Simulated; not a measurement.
# ZrS2 (fluorite): the band gap by level of theory

All numbers come from an electronic-structure code. Note: simulated data, non-magnetic, for a generated structure that need not be the stable one.

ZrS2 in the fluorite structure, relaxed with r2SCAN. The symmetry is Fm-3m (No. 225, cubic); a = 6.257 Å in the conventional setting, 20.41 Å³ an atom. Zr is surrounded by 8 S at 2.71 Å; S is surrounded by 4 Zr at 2.71 Å.

```cif
data_structure
_symmetry_space_group_name_H-M 'P 1'
_symmetry_Int_Tables_number 1
_cell_length_a 4.4242
_cell_length_b 4.4242
_cell_length_c 4.4242
_cell_angle_alpha 60.000
_cell_angle_beta 60.000
_cell_angle_gamma 60.000
_cell_volume 61.23
loop_
_atom_site_label
_atom_site_type_symbol
_atom_site_fract_x
_atom_site_fract_y
_atom_site_fract_z
_atom_site_occupancy
Zr1 Zr 0.00000 0.00000 0.00000 1
S1 S 0.25000 0.25000 0.25000 1
S2 S 0.75000 0.75000 0.75000 1
```

Relaxed lattice by functional, symmetry kept:

| functional | k mesh | a (Å) | volume (Å³/atom) |
| --- | --- | --- | --- |
| PBE | 6×6×6 | 6.262 | 20.46 |
| r2SCAN | 6×6×6 | 6.257 | 20.41 |
| PBEsol | 6×6×6 | 6.187 | 19.73 |
| LDA | 6×6×6 | 6.143 | 19.32 |
| HSE06 | 4×4×4 | 6.232 | 20.17 |

Band edges at fixed r2SCAN geometry:
```tsv
level	k mesh	gap (eV)	kind	edges	least direct gap (eV)	rough cost
LDA	8×8×8	none (overlap 0.16)	–	–	–	5 core-seconds
PBE	8×8×8	none (overlap 0.14)	–	–	–	8 core-seconds
PBE+SOC	8×8×8	none (overlap 0.14)	–	–	–	40 core-seconds
r2SCAN	8×8×8	0.13	indirect	X → Γ	0.22	16 core-seconds
HSE06	6×6×6	0.59	indirect	X → Γ	0.64	7 core-minutes
HSE06+SOC	4×4×4	0.59	indirect	X → Γ	0.64	10 core-minutes
```
All runs use a smearing of 0.02 eV.
Wave cutoffs: 420 eV, 500 eV (r2SCAN).
Points off the special ones are mesh points or PBE's searched band edges, reused at the other levels.
Costs come from shared machines and give only the order; PBE's includes the band path. The runs had 2 threads of AMD EPYC (Zen 3), on a shared host.

With HSE06 the valence top lies at X and the conduction bottom at Γ, 0.59 eV higher; the smallest vertical gap, at X, is 0.64 eV. With PBE+SOC the bands overlap by 0.14 eV (counted from 1, band 24 peaks at X–U (0.20 of the way from X) and band 25 bottoms out at Γ): no gap.

The levels disagree on the kind of gap: indirect with r2SCAN, HSE06, HSE06+SOC; no gap with LDA, PBE, PBE+SOC.

Only the levels marked +SOC include spin-orbit coupling.

Where bands overlap the cell is a metal at that level, and these k meshes limit energies, forces and stress. Overlaps of a few tenths of an eV in semilocal functionals can be an artefact that a hybrid or GW lifts.

The meshes of the hybrids are coarse, so their gaps aren't converged to the digits shown.
